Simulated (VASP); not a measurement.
## CuO: atomic charges with PBE

Crystal: CuO.

```
CELL_PARAMETERS angstrom
0.00000 2.32725 2.32725
2.32725 0.00000 2.32725
2.32725 2.32725 0.00000
ATOMIC_POSITIONS crystal
Cu 0.00000 0.00000 0.00000
O 0.25000 0.25000 0.25000
```

Measurements of this composition are mostly on another form, of space group No. 15.

```yaml
Program: VASP 6.6.1
Task: atomic charges
Functional: PBE
Potentials_or_basis: VASP PAW PBE potentials, release 64 (Cu, O)
Cutoff: 520 eV
k_mesh: 10 × 10 × 10
Occupations: gaussian, width 0.02 eV
Spin: no spin polarisation
Further_INCAR_settings: ALGO = Fast; EDIFF = 1e-07
```

```json
{"Pressure": "-9.2 GPa", "Band gap on the k mesh": "none (metal or under the smearing width)", "Valence electrons inside the program's atomic spheres": "Cu 9.77; O 4.90"}
```

Levels at points of the mesh, in eV from the Fermi level:
```tsv
k point	band 7	band 8	band 9	band 10	band 11	band 12
(0.00, 0.00, 0.00)	0.73	0.73	0.73	0.91	13.87	13.87
(0.50, 0.00, 0.00)	-1.64	0.01	0.01	5.84	7.65	13.53
(0.50, 0.50, 0.00)	-1.26	-1.00	-1.00	5.80	9.23	11.38
```

Run time: 16 s on 1 thread of Intel(R) Xeon(R) Platinum 8259CL CPU @ 2.50GHz (Skylake/Cascade Lake), on a shared host, peak memory 0.14 GiB.

Caveat: an odd number of electrons without spin polarisation forces a metal; a magnetic or distorted state may lie lower; the run has no spin polarisation; semilocal functionals often make such compounds metallic where correlation or magnetic order opens a gap, which also shifts bond lengths. With open d or f shells a metallic result of PBE can be an artefact of self-interaction; +U or a hybrid may open a gap.
